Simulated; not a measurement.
## Structures of Ca2H3: which is lowest?

Plane-wave DFT with scalar-relativistic PAW potentials, cutoff 420 eV, Γ-centred meshes chosen by cell and gap, Gaussian smearing with energies taken to zero width. Every cell was relaxed (cell and atoms) in a run of its own, within the symmetry of its start. Functional: PBE.

Relaxed structures (starts from databases or built by putting these elements on another compound's sites):
A. Pn-3m, 10 atoms in the computed cell, a = 5.437 Å; sites (symmetry × multiplicity) Ca .-3m × 4, H -42.m × 6; start: built
B. P-3m1, 5 atoms in the computed cell, a = 3.778 Å, c = 5.864 Å; sites (symmetry × multiplicity) Ca 3m. × 2, H -3m. × 1 + 3m. × 2; start: built

Rank them by energy. Could pressure change the order?

```csv
structure,group,E − E(lowest) (meV/atom),V (Å³/atom),gap on mesh (eV)
B,P-3m1,0.0,14.50,0.00
A,Pn-3m,68,16.07,0.00
```

B is lowest, 68 meV/atom under A. The lowest is also the densest of these, so pressure wouldn't bring one of the others in at first order. Other structures may lie lower than all of these, and vibrations aren't counted.

Of two timed runs behind this (PBE cell relaxation; inputs of 5 to 10 atoms), the shorter needed 26 s of wall time and the longer 34 s, on one thread of Arm Neoverse V1 or Arm Neoverse V2. The hosts were shared with other jobs. The program was a development build.
